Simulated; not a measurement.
The calculation used an electronic-structure code, DFT PBE, scalar-relativistic, plane waves, PAW. Cutoff 420 eV, Γ-centred meshes of about 0.25 Å⁻¹ or finer for metals and 0.3 Å⁻¹ for insulators (2π included), Gaussian smearing. These runs have no spin polarisation.

These are static total energies at zero pressure.

Two forms of Sc₄S₃ were relaxed alike.

A.

```cif
data_structure
_symmetry_space_group_name_H-M 'P-3m1'
_symmetry_Int_Tables_number 164
_cell_length_a 3.5574
_cell_length_b 3.5574
_cell_length_c 12.2937
_cell_angle_alpha 90.000
_cell_angle_beta 90.000
_cell_angle_gamma 120.000
_cell_volume 134.73
loop_
_atom_site_label
_atom_site_type_symbol
_atom_site_symmetry_multiplicity
_atom_site_Wyckoff_symbol
_atom_site_fract_x
_atom_site_fract_y
_atom_site_fract_z
_atom_site_occupancy
Sc1 Sc 2 d 0.66667 0.33333 0.87673 1
Sc2 Sc 2 d 0.33333 0.66667 0.39546 1
S1 S 1 a 0.00000 0.00000 0.00000 1
S2 S 2 d 0.66667 0.33333 0.25779 1
```

B.

```cif
data_structure
_symmetry_space_group_name_H-M 'I4/mmm'
_symmetry_Int_Tables_number 139
_cell_length_a 5.1371
_cell_length_b 5.1371
_cell_length_c 10.3163
_cell_angle_alpha 90.000
_cell_angle_beta 90.000
_cell_angle_gamma 90.000
_cell_volume 272.24
loop_
_atom_site_label
_atom_site_type_symbol
_atom_site_symmetry_multiplicity
_atom_site_Wyckoff_symbol
_atom_site_fract_x
_atom_site_fract_y
_atom_site_fract_z
_atom_site_occupancy
Sc1 Sc 4 e 0.00000 0.00000 0.25824 1
Sc2 Sc 4 c 0.00000 0.50000 0.00000 1
S1 S 4 d 0.00000 0.50000 0.25000 1
S2 S 2 b 0.50000 0.50000 0.00000 1
```

Task: Which form is favoured at zero pressure, and by what margin per atom?

Result: B is lower, by 33 meV/atom. A has space group P-3m1 (No. 164), 19.2 Å³/atom and no gap on its mesh; B has space group I4/mmm (No. 139), 19.4 Å³/atom and no gap. Counting S atoms around Sc (those within 1.25 times the shortest such distance or 1.15 times the sum of covalent radii; a slash parts the counts of unlike sites), A has Sc 3/6 and B has Sc 4/5. Both come from trial cells of a structure search, whose lowest cell (R-3m, 19.1 Å³/atom) lies 29 meV/atom below the lower of the two.

A magnetic state wasn't ruled out in cells without spin, among them P-3m1. Trial moments fell under 0.15 μB along the way in I4/mmm; another start might hold them. With atoms moved at random, B came back. A had no clear such test and can be a saddle point. Some structure types and database cells were kept out of the candidates from the start, so a known form may be missing.

Wall time of the runs with 7 atoms in the input, where recorded: PBE single point (2 runs), 9.9 to 19 s each; PBE cell relaxation (3 runs), 39 s to 3.3 min each. They ran on one thread of Intel Xeon 6975P-C (Granite Rapids). Launch command: `dft run input.yaml --threads 1 --pin off --max-ram 2560MiB --backend cpu --events-out ev --progress --plain --runs-dir out`. This isn't a like-for-like benchmark. The hosts were shared, so the times are rough. The program was a development build.
